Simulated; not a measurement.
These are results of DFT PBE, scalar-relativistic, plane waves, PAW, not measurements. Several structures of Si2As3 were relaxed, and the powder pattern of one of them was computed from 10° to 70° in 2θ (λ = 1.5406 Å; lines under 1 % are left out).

Cu Kα1 powder pattern (kinematic, no thermal factors).
2θ (°) (relative intensity): 17.59 (2), 28.29 (96), 29.38 (100), 31.28 (4), 31.86 (20), 33.38 (5), 34.18 (32), 35.60 (4), 41.47 (3), 42.67 (3), 43.45 (5), 47.01 (4), 47.42 (68), 47.70 (15), 49.30 (2), 50.50 (15), 54.59 (17), 55.24 (13), 57.02 (25), 58.51 (5), 58.89 (24), 60.61 (1), 60.96 (6), 63.31 (1), 64.28 (1), 66.58 (6), 68.20 (1)

Question: Which structure gives it?
A.

```
Si As
1.0
     3.67991    0.00000    0.00000
    -1.83995    3.18689    0.00000
     0.00000    0.00000   22.71643
Si As
4 6
Direct
  0.00000 0.00000 0.74629
  0.00000 0.00000 0.64222
  0.00000 0.00000 0.25371
  0.00000 0.00000 0.35778
  0.33333 0.66667 0.03019
  0.66667 0.33333 0.96981
  0.33333 0.66667 0.79499
  0.33333 0.66667 0.59354
  0.66667 0.33333 0.20501
  0.66667 0.33333 0.40646
```

B.

```
Si As
1.0
    -1.80567    5.71509    2.80701
     1.80567   -5.71509    2.80701
     1.80567    5.71509   -2.80701
Si As
2 3
Direct
  0.65791 0.99093 0.66698
  0.32394 0.99093 0.33302
  0.61430 0.76647 0.84783
  0.91864 0.76647 0.15217
  0.23521 0.73521 0.50000
```

C.

```
Si As
1.0
     1.84828    1.06711    7.89251
    -1.84828    1.06711    7.89251
     0.00000   -2.13422    7.89251
Si As
2 3
Direct
  0.40149 0.40149 0.40149
  0.59851 0.59851 0.59851
  0.78840 0.78840 0.78840
  0.21160 0.21160 0.21160
  0.00000 0.00000 0.00000
```

D.

```
Si As
1.0
     3.17937    1.83561    5.63659
    -3.17937    1.83561    5.63659
     0.00000   -3.67122    5.63659
Si As
4 6
Direct
  0.85381 0.85381 0.85381
  0.64619 0.64619 0.64619
  0.14619 0.14619 0.14619
  0.35381 0.35381 0.35381
  0.04725 0.45275 0.75000
  0.75000 0.04725 0.45275
  0.45275 0.75000 0.04725
  0.95274 0.54726 0.25000
  0.25000 0.95274 0.54726
  0.54726 0.25000 0.95274
```

Answer: B. Its strongest line, at 2θ = 29.38°, has d = λ/(2 sin θ) = 3.037 Å and is the (1 0 1) reflection of the conventional Imm2 cell with a = 3.611 Å, b = 11.430 Å, c = 5.614 Å. The others have their strongest lines at 32.2° (A); 33.8° (C); 32.3° (D).

The cells needn't be stable.
